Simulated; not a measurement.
## LaSb: one input, then a changed one

The cell was built from the rocksalt type and relaxed in the same program, and has space group Fm-3m; it needn't be a known or the stable phase.

First run: DFT, PBEsol, all-electron LAPW, scalar-relativistic.

Command: `dft run input.yaml --threads 1 --pin off --max-ram 2048MiB --backend cpu --events-out ev --progress --plain --runs-dir out` The run took 17 s on 1 thread of Arm Neoverse V2, with other jobs on the host, peak memory 0.39 GiB.

```yaml
crystal:
  lattice:
    - [0.0, 3.2752832364, 3.2752832364]
    - [3.2752832364, 0.0, 3.2752832364]
    - [3.2752832364, 3.2752832364, 0.0]
  atoms:
    - { symbol: La, position: [0.0, 0.0, 0.0] }
    - { symbol: Sb, position: [0.5, 0.5, 0.5] }
kpoints:
  mp_grid: { grid: [11, 11, 11] }
  band_path:
    path:
      - [0.0, 0.0, 0.0]
      - [0.5, 0.0, 0.5]
      - [0.625, 0.25, 0.625]
      - [0.375, 0.375, 0.75]
      - [0.0, 0.0, 0.0]
      - [0.5, 0.5, 0.5]
      - [0.5, 0.25, 0.75]
      - [0.5, 0.0, 0.5]
    npoints: 5
scf:
  occupations: { method: fermi_dirac, width: 0.03 }
hamiltonian:
  xc: pbesol
  pseudopotentials: { kind: all_electron, lapw: { basis_error: 0.0005 } }
output:
  forces: true
  stress: true
  eigenvalues: true
```

Result: converged; pressure -2.34 GPa; no gap on the k mesh; 7 SCF iterations.

Spin–orbit coupling is left out, though it moves levels of the heavy atoms by tenths of an eV or more.

The input is then changed:

```diff
@@ -25,4 +25,5 @@
   xc: pbesol
   pseudopotentials: { kind: all_electron, lapw: { basis_error: 0.0005 } }
+  hubbard: { sites: [{ species: La, l: f, u_eff: 3.0 }], double_counting: fll }
 output:
   forces: true
```

Problem. What does the second run give?

Solution. It converged; pressure -2.17 GPa; no gap on the k mesh; 8 SCF iterations.
